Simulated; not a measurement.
**Sn3Te and Sn3O in the BiF3 (D0_3) type**

The calculation used an electronic-structure code, DFT PBE, scalar-relativistic, plane waves, PAW. All cells share a 420 eV cutoff and Γ-centred k meshes spaced at most about 0.3 Å⁻¹ (about 0.25 or finer for metals, 2π included). No spin polarisation.

Energies over the elements count from the elements' standard structures at the same level (O₂ as a molecule), with no fitted energy shifts. The references include grey tin.

Sn3Te in the BiF3 (D0_3) type (Fm-3m (No. 225); invented) has a = 7.661 Å, 28.10 Å³/atom, shortest distance 3.32 Å (Sn–Te and Sn–Sn), formation energy 0.07 eV/atom, no gap on its mesh:

```cif
data_structure
_symmetry_space_group_name_H-M 'P 1'
_symmetry_Int_Tables_number 1
_cell_length_a 5.4172
_cell_length_b 5.4172
_cell_length_c 5.4172
_cell_angle_alpha 60.000
_cell_angle_beta 60.000
_cell_angle_gamma 60.000
_cell_volume 112.41
loop_
_atom_site_label
_atom_site_type_symbol
_atom_site_fract_x
_atom_site_fract_y
_atom_site_fract_z
_atom_site_occupancy
Sn1 Sn 0.75000 0.75000 0.75000 1
Sn2 Sn 0.25000 0.25000 0.25000 1
Sn3 Sn 0.00000 0.00000 0.00000 1
Te1 Te 0.50000 0.50000 0.50000 1
```

Q: The element O takes the place of Te, and the cell is relaxed in the same type. What changes?

A: Sn3O (invented) has a = 6.997 Å, 21.41 Å³/atom, shortest distance 3.03 Å (Sn–O and Sn–Sn), formation energy 0.11 eV/atom, no gap on its mesh. The volume per atom changes by -23.8 % and the formation energy by +0.04 eV/atom (from unrounded values). The covalent radius goes from 1.38 Å (Te) to 0.66 Å (O), a change of -0.72 Å, and the nearest contact of that site goes from 3.32 Å (Te–Sn) to 3.03 Å (O–Sn); the electronegativity goes from 2.10 to 3.44. The lowest form of Sn3Te computed here is another, Im-3m (invented), 148 meV/atom lower. The lowest form of Sn3O computed here is another, anti-AlF3 type, R-3c (invented), 0.33 eV/atom lower.

```cif
data_structure
_symmetry_space_group_name_H-M 'Fm-3m'
_symmetry_Int_Tables_number 225
_cell_length_a 6.9966
_cell_length_b 6.9966
_cell_length_c 6.9966
_cell_angle_alpha 90.000
_cell_angle_beta 90.000
_cell_angle_gamma 90.000
_cell_volume 342.51
loop_
_atom_site_label
_atom_site_type_symbol
_atom_site_symmetry_multiplicity
_atom_site_Wyckoff_symbol
_atom_site_fract_x
_atom_site_fract_y
_atom_site_fract_z
_atom_site_occupancy
Sn1 Sn 4 b 0.50000 0.00000 0.00000 1
Sn2 Sn 8 c 0.25000 0.75000 0.75000 1
O1 O 4 a 0.00000 0.00000 0.00000 1
```

Spin–orbit coupling, which can matter for Te, is left out. The reference form of Te is held partly by dispersion forces, which this level lacks. A cell with a positive formation energy lies above its elements. Some types were kept out of the candidates beforehand, so the set may lack a known form.
